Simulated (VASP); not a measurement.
# SnO: relaxed cell and band gap, by functional

SnO, P4/nmm (no. 129), 4 atoms in the cell.

| Functional | Volume (Å³/atom) | Change from the starting volume (fraction) | Gap, path and mesh (eV) | Time (s) |
|---|---|---|---|---|
| TM (libxc) | 16.94 | -0.047 | 0.00 | 453 |
| HLE17 (libxc) | 17.29 | -0.027 | 1.10 | 930 |
| mBEEF (libxc) | 18.14 | 0.021 | 0.45 | 321 |
| r2SCAN (libxc) | 17.86 | 0.005 | 0.32 | 215 |

Limits: row 1: A zero gap at this level doesn't show that the crystal is a metal; spin-orbit coupling is left out, and with elements this heavy it changes the gap.

## Input of the first row

INCAR.step1:
```
ALGO = Normal ; EDIFF = 1E-5
ENCUT = 600 ; GGA = PE
GGA_COMPAT = False ; ISIF = 2
ISMEAR = 0 ; KPAR = 4
LASPH = True ; LCHARG = False
LREAL = False ; LWAVE = True
NELM = 150 ; PREC = Accurate
SIGMA = 0.02
```

INCAR.step2:
```
ALGO = Normal ; EDIFF = 1E-7
EDIFFG = -0.005 ; ENCUT = 600
GGA_COMPAT = False ; IBRION = 2
ISIF = 3 ; ISMEAR = 0
ISTART = 1 ; KPAR = 4
LASPH = True ; LCHARG = False
LIBXC1 = MGGA_X_TM ; LIBXC2 = MGGA_C_TM
LMIXTAU = True ; LREAL = False
LWAVE = False ; METAGGA = LIBXC
NELM = 150 ; NSW = 60
PREC = Accurate ; SIGMA = 0.02
```

INCAR.step3, as INCAR.step2 but for:
```
- ISTART = 1
- NSW = 60
+ NSW = 40
```

INCAR.step4, as INCAR.step3 but for:
```
- EDIFFG = -0.005
- IBRION = 2
- ISIF = 3
- NSW = 40
+ ISIF = 2
+ NBANDS = 28
```

KPOINTS:
```
k-points
0
Gamma
  5 5 4
```

KPOINTS_OPT:
```
path GXMGZRAZ,XR,MA
8
line-mode
reciprocal
 0.0000000000  0.0000000000  0.0000000000  G
 0.0000000000  0.5000000000  0.0000000000  X

 0.0000000000  0.5000000000  0.0000000000  X
 0.5000000000  0.5000000000  0.0000000000  M

 0.5000000000  0.5000000000  0.0000000000  M
 0.0000000000  0.0000000000  0.0000000000  G

 0.0000000000  0.0000000000  0.0000000000  G
 0.0000000000  0.0000000000  0.5000000000  Z

 0.0000000000  0.0000000000  0.5000000000  Z
 0.0000000000  0.5000000000  0.5000000000  R

 0.0000000000  0.5000000000  0.5000000000  R
 0.5000000000  0.5000000000  0.5000000000  A

 0.5000000000  0.5000000000  0.5000000000  A
 0.0000000000  0.0000000000  0.5000000000  Z

 0.0000000000  0.5000000000  0.0000000000  X
 0.0000000000  0.5000000000  0.5000000000  R

 0.5000000000  0.5000000000  0.0000000000  M
 0.5000000000  0.5000000000  0.5000000000  A
```

POSCAR.step1:
```
SnO
1.0
    3.8136952200      0.0000000000      0.0000000000
    0.0000000000      3.8136952200      0.0000000000
    0.0000000000      0.0000000000      4.8869133000
Sn O
2 2
Direct
    0.5000000000      0.0000000000      0.7646261400
    0.0000000000      0.5000000000      0.2353738600
    0.0000000000      0.0000000000      0.0000000000
    0.5000000000      0.5000000000      0.0000000000
```

Commands (each step's output is kept before the next begins):
```
cat potpaw_PBE.64/Sn_d/POTCAR potpaw_PBE.64/O/POTCAR > POTCAR
cp INCAR.step1 INCAR
cp POSCAR.step1 POSCAR
mpirun -np 4 vasp_std > vasp.out
cp INCAR.step2 INCAR
mpirun -np 4 vasp_std > vasp.out
cp CONTCAR POSCAR
rm WAVECAR CHG
cp INCAR.step3 INCAR
mpirun -np 4 vasp_std > vasp.out
cp CONTCAR POSCAR
rm WAVECAR CHG
cp INCAR.step4 INCAR
mpirun -np 4 vasp_std > vasp.out
```

Changes of the last row against the first:
```
(steps 2 and 3 and 4)
- LIBXC1 = MGGA_X_TM
- LIBXC2 = MGGA_C_TM
+ LIBXC1 = MGGA_X_R2SCAN
+ LIBXC2 = MGGA_C_R2SCAN
```

VASP 6.6.1 took 453 s on 4 cores (Intel Xeon 6975P-C (Granite Rapids)), a shared host.
